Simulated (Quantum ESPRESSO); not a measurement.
# NaCl (Fm-3m): modes at Γ and the response to a field, part 2 of 4

Which modes does NaCl (Fm-3m) have at the zone centre?

Quantum ESPRESSO 7.5; DFT LDA, scalar-relativistic, plane waves, PseudoDojo norm-conserving pseudopotentials.

So far. Step 2 (A probe with smearing): A gap of 4.7 eV opens on this mesh, so the crystal is taken as an insulator; the start stands at -2.2 GPa. Step 4 (Self-consistent run for the response): The cell stands at -0.001 GPa, close enough for phonons.

The database entry behind the starting cell differs from later determinations by our own check (an axis about 0.4 % short against later determinations), so it need not match the best structure at ambient conditions.

**5. Linear response at Γ**

At q = 0 one unit cell holds all displacements; symmetry groups them into irreducible representations that are solved one by one. The response to a field gives ε∞ and the Born charges, which polar modes need.

The input, ph.in:

```
phonons
&inputph
   prefix = 'x'
   outdir = './tmp'
   fildyn = 'g.dyn'
   tr2_ph = 1.0d-18
   epsil = .true.
/
0.000000000000 0.000000000000 0.000000000000
```

Launch:

```sh
OMP_NUM_THREADS=1 mpirun -n 4 ph.x -nk 4 -in ph.in > ph.out
```

Log:

```text
[banners, grids, parts of the stress and lines that vanish by symmetry left out]
[banner, memory and clock lines left out]
Program PHONON v.7.5

     ./tmp/x.save/

     IMPORTANT: XC functional enforced from input :
     Exchange-correlation= PW
                           (   1   4   0   0   0   0   0)
     Any further DFT definition will be discarded
     Please, verify this is what you really want

     G-vector sticks info

     Reading collected, re-writing distributed wavefunctions in ./tmp/

     Number and degeneracy of irreps per q-point
       N         xq(1)         xq(2)         xq(3)   N irreps
       1   0.000000000   0.000000000   0.000000000       2
        3   3

     Calculation of q =    0.0000000   0.0000000   0.0000000

     phonons

     bravais-lattice index     =            0
     lattice parameter (alat)  =       7.3037  a.u.
     unit-cell volume          =     275.4939 (a.u.)^3
     number of atoms/cell      =            2
     number of atomic types    =            2
     kinetic-energy cut-off    =      97.0000  Ry
     charge density cut-off    =     388.0000  Ry
     convergence threshold     =      1.0E-18
     beta                      =       0.7000
     number of iterations used =            4
     Exchange-correlation= PW
                           (   1   4   0   0   0   0   0)

     celldm(1)=    7.30369  celldm(2)=    0.00000  celldm(3)=    0.00000
     celldm(4)=    0.00000  celldm(5)=    0.00000  celldm(6)=    0.00000

     crystal axes: (cart. coord. in units of alat)
               a(1) = ( -0.7071  0.0000  0.7071 )
               a(2) = (  0.0000  0.7071  0.7071 )
               a(3) = ( -0.7071  0.7071  0.0000 )

     reciprocal axes: (cart. coord. in units 2 pi/alat)
               b(1) = ( -0.7071 -0.7071  0.7071 )
               b(2) = (  0.7071  0.7071  0.7071 )
               b(3) = ( -0.7071  0.7071 -0.7071 )

     Atoms inside the unit cell:

     Cartesian axes

     site n.  atom      mass           positions (alat units)
        1  Na     22.9898   tau(    1) = (    0.00000    0.00000    0.00000  )
        2  Cl     35.4500   tau(    2) = (   -0.70711    0.70711    0.70711  )

     Computing dynamical matrix for
                    q = (   0.0000000   0.0000000   0.0000000 )

     49 Sym.Ops. (with q -> -q+G )

     G cutoff =  524.2719  (  35629 G-vectors)     FFT grid: ( 45, 45, 45)
     number of k points=    29
                       cart. coord. in units 2pi/alat
        k(    1) = (   0.0000000   0.0000000   0.0000000), wk =   0.0039062
        k(    2) = (  -0.0883883   0.0883883  -0.0883883), wk =   0.0312500
        k(    3) = (  -0.1767767   0.1767767  -0.1767767), wk =   0.0312500
        [... further k-points left out ...]

     PseudoPot. # 1 for Na read from file:
     ./pseudo/Na.upf
     Pseudo is Norm-conserving, Zval =  9.0
     Using radial grid of 1968 points,  4 beta functions with:
                l(1) =   0
                l(2) =   0
                l(3) =   1
                l(4) =   1

     PseudoPot. # 2 for Cl read from file:
     ./pseudo/Cl.upf
     Pseudo is Norm-conserving + core correction, Zval =  7.0
     Using radial grid of 1016 points,  6 beta functions with:
                l(1) =   0
                l(2) =   0
                l(3) =   1
                l(4) =   1
                l(5) =   2
                l(6) =   2

     Mode symmetry, O_h (m-3m)  point group:

     Electric field:
     Dielectric constant
     Born effective charges as d Force / d E

     Atomic displacements:
     There are    2 irreducible representations

     Representation     1      3 modes -  To be done

     Representation     2      3 modes -  To be done

     Alpha used in Ewald sum =   2.8000

     Electric Fields Calculation

      iter #   1   av.it.:   6.2
      thresh= 1.000E-02 alpha_mix =  0.700 |ddv_scf|^2 =  9.797E-08

      iter #   2   av.it.:  12.1
      thresh= 3.130E-05 alpha_mix =  0.700 |ddv_scf|^2 =  1.451E-08

      iter #   3   av.it.:  11.7
      thresh= 1.204E-05 alpha_mix =  0.700 |ddv_scf|^2 =  6.549E-11

      iter #   4   av.it.:  12.0
      thresh= 8.093E-07 alpha_mix =  0.700 |ddv_scf|^2 =  6.914E-13

      iter #   5   av.it.:  11.9
      thresh= 8.315E-08 alpha_mix =  0.700 |ddv_scf|^2 =  3.527E-15

      iter #   6   av.it.:  12.2
      thresh= 5.939E-09 alpha_mix =  0.700 |ddv_scf|^2 =  1.420E-17

      iter #   7   av.it.:  13.1
      thresh= 3.768E-10 alpha_mix =  0.700 |ddv_scf|^2 =  4.420E-20

     End of electric fields calculation

          Dielectric constant in cartesian axis

          (       2.677478385       0.000000000       0.000000000 )
          (      -0.000000000       2.677478385      -0.000000000 )
          (       0.000000000      -0.000000000       2.677478385 )

          Effective charges (d Force / dE) in cartesian axis without acoustic sum rule applied (asr)

           atom    1  Na    Mean Z*:        1.07337
      Ex  (        1.07337       -0.00000        0.00000 )
      Ey  (       -0.00000        1.07337       -0.00000 )
      Ez  (        0.00000       -0.00000        1.07337 )
           atom    2  Cl    Mean Z*:       -1.07381
      Ex  (       -1.07381        0.00000        0.00000 )
      Ey  (        0.00000       -1.07381       -0.00000 )
      Ez  (        0.00000       -0.00000       -1.07381 )

          Effective charges Sum: Mean:       -0.00045
             -0.00045       -0.00000        0.00000
             -0.00000       -0.00045       -0.00000
              0.00000       -0.00000       -0.00045

          Effective charges (d Force / dE) in cartesian axis with asr applied:
           atom    1  Na    Mean Z*:        1.07359
      E*x (        1.07359       -0.00000       -0.00000 )
      E*y (       -0.00000        1.07359       -0.00000 )
      E*z (       -0.00000        0.00000        1.07359 )
           atom    2  Cl    Mean Z*:       -1.07359
      E*x (       -1.07359        0.00000        0.00000 )
      E*y (        0.00000       -1.07359        0.00000 )
      E*z (        0.00000       -0.00000       -1.07359 )

     Representation #   1 modes #   1   2   3

     Self-consistent Calculation

      iter #   1   av.it.:   6.0
      thresh= 1.000E-02 alpha_mix =  0.700 |ddv_scf|^2 =  2.267E-07

      iter #   2   av.it.:  12.6
      thresh= 4.762E-05 alpha_mix =  0.700 |ddv_scf|^2 =  2.747E-08

      iter #   3   av.it.:  12.1
      thresh= 1.657E-05 alpha_mix =  0.700 |ddv_scf|^2 =  2.990E-10

      iter #   4   av.it.:  12.0
      thresh= 1.729E-06 alpha_mix =  0.700 |ddv_scf|^2 =  9.849E-13

      iter #   5   av.it.:  12.7
      thresh= 9.924E-08 alpha_mix =  0.700 |ddv_scf|^2 =  1.328E-14

      iter #   6   av.it.:  12.5
      thresh= 1.152E-08 alpha_mix =  0.700 |ddv_scf|^2 =  2.664E-17

      iter #   7   av.it.:  13.0
      thresh= 5.161E-10 alpha_mix =  0.700 |ddv_scf|^2 =  3.621E-19

     End of self-consistent calculation

     Convergence has been achieved

     Representation #   2 modes #   4   5   6

     Self-consistent Calculation

      iter #   1   av.it.:   7.7
      thresh= 1.000E-02 alpha_mix =  0.700 |ddv_scf|^2 =  1.070E-06

      iter #   2   av.it.:  12.7
      thresh= 1.034E-04 alpha_mix =  0.700 |ddv_scf|^2 =  1.127E-08

      iter #   3   av.it.:  12.9
      thresh= 1.061E-05 alpha_mix =  0.700 |ddv_scf|^2 =  1.644E-09

      iter #   4   av.it.:  12.1
      thresh= 4.055E-06 alpha_mix =  0.700 |ddv_scf|^2 =  4.376E-12

      iter #   5   av.it.:  12.9
      thresh= 2.092E-07 alpha_mix =  0.700 |ddv_scf|^2 =  1.802E-14

      iter #   6   av.it.:  12.3
      thresh= 1.342E-08 alpha_mix =  0.700 |ddv_scf|^2 =  1.509E-16

      iter #   7   av.it.:  12.8
      thresh= 1.228E-09 alpha_mix =  0.700 |ddv_scf|^2 =  1.880E-18

      iter #   8   av.it.:  13.0
      thresh= 1.371E-10 alpha_mix =  0.700 |ddv_scf|^2 =  4.823E-21

     End of self-consistent calculation

     Convergence has been achieved

     Number of q in the star =    1
     List of q in the star:
          1   0.000000000   0.000000000   0.000000000

          Dielectric constant in cartesian axis

          (       2.677478385       0.000000000       0.000000000 )
          (      -0.000000000       2.677478385      -0.000000000 )
          (       0.000000000      -0.000000000       2.677478385 )

          Effective charges (d Force / dE) in cartesian axis without acoustic sum rule applied (asr)

           atom    1  Na    Mean Z*:        1.07337
      Ex  (        1.07337       -0.00000        0.00000 )
      Ey  (       -0.00000        1.07337       -0.00000 )
      Ez  (        0.00000       -0.00000        1.07337 )
           atom    2  Cl    Mean Z*:       -1.07381
      Ex  (       -1.07381        0.00000        0.00000 )
      Ey  (        0.00000       -1.07381       -0.00000 )
      Ez  (        0.00000       -0.00000       -1.07381 )

          Effective charges Sum: Mean:       -0.00045
             -0.00045       -0.00000        0.00000
             -0.00000       -0.00045       -0.00000
              0.00000       -0.00000       -0.00045

          Effective charges (d Force / dE) in cartesian axis with asr applied:
           atom    1  Na    Mean Z*:        1.07359
      E*x (        1.07359       -0.00000       -0.00000 )
      E*y (       -0.00000        1.07359       -0.00000 )
      E*z (       -0.00000        0.00000        1.07359 )
           atom    2  Cl    Mean Z*:       -1.07359
      E*x (       -1.07359        0.00000        0.00000 )
      E*y (        0.00000       -1.07359        0.00000 )
      E*z (        0.00000       -0.00000       -1.07359 )

     Diagonalizing the dynamical matrix

     q = (    0.000000000   0.000000000   0.000000000 )

 **************************************************************************
     freq (    1) =       0.108685 [THz] =       3.625326 [cm-1]
     freq (    2) =       0.108685 [THz] =       3.625326 [cm-1]
     freq (    3) =       0.108685 [THz] =       3.625326 [cm-1]
     freq (    4) =       5.652324 [THz] =     188.541229 [cm-1]
     freq (    5) =       5.652324 [THz] =     188.541229 [cm-1]
     freq (    6) =       5.652324 [THz] =     188.541229 [cm-1]
 **************************************************************************

     Mode symmetry, O_h (m-3m)  point group:

     freq (   1-   3) =          3.6  [cm-1]   --> T_1u G_15  G_4- I
     freq (   4-   6) =        188.5  [cm-1]   --> T_1u G_15  G_4- I
```

Elapsed: 1.8 min, on 4 MPI ranks of Arm Neoverse V2, shared host.

Read from the output:

```yaml
miss_of_the_charge_sum_rule: 4.40e-4 e
largest_acoustic_frequency_at_the_zone_centre_before_the_sum_rule: 3.63 cm⁻¹
highest_optical_zone_centre_mode_no_lo_to_term: 188.5 cm⁻¹
lowest_optical_zone_centre_mode: 188.5 cm⁻¹
mean_high_frequency_dielectric_constant: 2.678
largest_born_charge_in_size_third_of_the_trace: 1.074 e
```

Born charge (rows field, columns displacement), before the sum rule (e), principal values of the symmetric part by kind of site:

```
atom  atoms with these values    low  middle   high   mean
 Na1                        1   1.07    1.07   1.07   1.07
 Cl2                        1  -1.07   -1.07  -1.07  -1.07
```

In full for Cl2:

```
-1.07  0.00  0.00
 0.00 -1.07  0.00
 0.00  0.00 -1.07
```

High-frequency dielectric tensor:

```
2.68 0.00 0.00
0.00 2.68 0.00
0.00 0.00 2.68
```

The acoustic modes at Γ come out as far as 3.6 cm⁻¹ from zero, where they should vanish, a small numerical error; the Born charges miss their sum rule by 4.4e-4 e, which is good.

**6. Zone-centre analysis**

A rigid shift of the crystal must cost nothing, but grids and finite bases break this; the acoustic sum rule is imposed before the matrix is diagonalised again. With Born charges the intensities follow, and the static dielectric tensor.

The input, dynmat.in:

```
&input
   fildyn = 'g.dyn'
   asr = 'simple'
   fileig = 'dynmat.eig'
   lperm = .true.
/
```

Launch:

```sh
dynmat.x -in dynmat.in > dynmat.out
```

Log:

```text
[banner, memory and clock lines left out]
Program DYNMAT v.7.5

     Reading Dynamical Matrix from file g.dyn
     ...Force constants read
     ...epsilon and Z* read
     A direction for q was not specified:TO-LO splitting will be absent

     Polarizability (A^3 units)
     multiply by 0.641371 for Clausius-Mossotti correction
         5.449572   -0.000000    0.000000
         0.000000    5.449572   -0.000000
         0.000000   -0.000000    5.449572

     IR activities are in (D/A)^2/amu units

# mode   [cm-1]    [THz]      IR
    1     -0.00   -0.0000    0.0000
    2     -0.00   -0.0000    0.0000
    3     -0.00   -0.0000    0.0000
    4    188.49    5.6507    1.9068
    5    188.49    5.6507    1.9068
    6    188.49    5.6507    1.9068

Electronic dielectric permittivity tensor (relative, adimensional)
         2.677478   -0.000000    0.000000
         0.000000    2.677478   -0.000000
         0.000000   -0.000000    2.677478

 ... with zone-center polar mode contributions
         5.481515   -0.000000    0.000000
        -0.000000    5.481515    0.000000
         0.000000    0.000000    5.481515
```

Elapsed: 0.47 s, on 1 thread.

This step gave:

```yaml
mean_static_dielectric_constant: 5.481
```

Unit eigenvectors of the mass-weighted matrix after the sum rule; no LO-TO term. The modes at Γ (shares of kinetic energy by element, %):

```
mode  frequency (cm⁻¹)  symmetry  Na %  Cl %
   1               0.0  acoustic    39    61
   2               0.0  acoustic    39    61
   3               0.0  acoustic    39    61
   4             188.5       T1u    61    39
   5             188.5       T1u    61    39
   6             188.5       T1u    61    39
```

Displacements in mode 4 (188.5 cm⁻¹), the largest set to 1:
```
Na1  0.00  0.00  1.00
Cl2  0.00  0.00 -0.65
```

Degenerate modes summed, no LO-TO term. Lines of the infrared spectrum (strongest = 100):

```
position (cm⁻¹)  lines merged  label  IR intensity, relative
            188             3    T1u                     100
```

Static dielectric tensor (ions relaxed, fixed cell):

```
5.48 0.00 0.00
0.00 5.48 0.00
0.00 0.00 5.48
```

The rule moves no optical mode by more than 0.1 cm⁻¹.

**7. Modes along a direction of q (1 0 0)**

A longitudinal polar mode sets up a macroscopic field that stiffens it; the term hangs on the direction from which q goes to zero.

The input, dynmat.in:

```
&input
   fildyn = 'g.dyn'
   asr = 'simple'
   fileig = 'dynmat.eig'
   q(1) = 1.0
   q(2) = 0.0
   q(3) = 0.0
/
```

Launch:

```sh
dynmat.x -in dynmat.in > dynmat.out
```

Log:

```text
[banner, memory and clock lines left out]
Program DYNMAT v.7.5

     Reading Dynamical Matrix from file g.dyn
     ...Force constants read
     ...epsilon and Z* read

     Polarizability (A^3 units)
     multiply by 0.641371 for Clausius-Mossotti correction
         5.449572   -0.000000    0.000000
         0.000000    5.449572   -0.000000
         0.000000   -0.000000    5.449572

     IR activities are in (D/A)^2/amu units

# mode   [cm-1]    [THz]      IR
    1     -0.00   -0.0000    0.0000
    2     -0.00   -0.0000    0.0000
    3     -0.00   -0.0000    0.0000
    4    188.49    5.6507    1.9068
    5    188.49    5.6507    1.9068
    6    269.69    8.0851    1.9068
```

Run time: 0.47 s. Hardware: 1 thread.

This step gave:

```yaml
highest_mode_moved_by_the_lo_to_term: 269.7 cm⁻¹
```

Zone-centre frequencies as printed; negative means imaginary. Modes:

```
mode  frequency (cm⁻¹)
   1                 0
   2                 0
   3                 0
   4             188.5
   5             188.5
   6             269.7
```

The field moves one mode, from 188 to 270 cm⁻¹; the others stay.

**8. Ground state, volume × 0.94**

Bonds stiffen under compression, so frequencies follow the volume; the atoms are not relaxed anew.

The input, scf.in:

```
&control
   calculation = 'scf'
   prefix = 'x'
   outdir = './tmp'
   pseudo_dir = './pseudo'
   tprnfor = .true.
   tstress = .true.
/
&system
   ibrav = 0
   nat = 2
   ntyp = 2
   ecutwfc = 97.0
   occupations = 'fixed'
   nbnd = 10
/
&electrons
   conv_thr = 1.0d-12
   mixing_beta = 0.7
   electron_maxstep = 100
/
ATOMIC_SPECIES
 Na     22.9898  Na.upf
 Cl     35.4500  Cl.upf
CELL_PARAMETERS angstrom
    -2.677139851    0.000000000    2.677139851
     0.000000000    2.677139851    2.677139851
    -2.677139851    2.677139851    0.000000000
ATOMIC_POSITIONS crystal
 Na     0.000000000   0.000000000   0.000000000
 Cl     0.500000000   0.500000000   0.500000000
K_POINTS automatic
 8 8 8 0 0 0
```

Launch:

```sh
OMP_NUM_THREADS=1 mpirun -n 4 pw.x -nk 4 -in scf.in > scf.out
```

Log:

```text
[banners, grids, parts of the stress and lines that vanish by symmetry left out]
[banner, memory and clock lines left out]
Program PWSCF v.7.5

[...]
kinetic-energy cutoff     =      97.0000  Ry
     charge density cutoff     =     388.0000  Ry
     scf convergence threshold =      1.0E-12
[...]
Exchange-correlation= SLA  PW   NOGX NOGC
                           (   1   4   0   0   0   0   0)
[...]
48 Sym. Ops., with inversion, found
[...]
number of k points=    29
[...]
End of self-consistent calculation
[...]
highest occupied, lowest unoccupied level (ev):     2.1315    7.4843
!    total energy              =    -124.29623760 Ry
[...]
convergence has been achieved in  10 iterations
[...]
atom    1 type  1   force =    -0.00000000   -0.00000000    0.00000000
     atom    2 type  2   force =     0.00000000    0.00000000   -0.00000000
     Total force =     0.000000     Total SCF correction =     0.000000
[...]
total   stress  (Ry/bohr**3)                   (kbar)     P=       22.99
[...]
XML data file, charge density, pseudopotentials, collected wavefunctions
```

Elapsed: 6.1 s, on 4 MPI ranks.

This step gave:

| Property | Result |
| --- | --- |
| volume per atom | 19.19 Å³ |
| pressure | 2.299 GPa |
| gap on the k-mesh | 5.353 eV |

(Part 2 of 4 ends here.)

[Host names and launcher messages were left out of these logs when they were recorded.]

[Logs are printed without paths, hosts, clocks, repeated set-up lines and the standing remarks that a program may print on its own settings, such as how far it seeks lower states.]

[Hosts, paths, dates, database ids (printed as entryN), source tags and the programs' standing remarks are cut or masked in the printed files.]
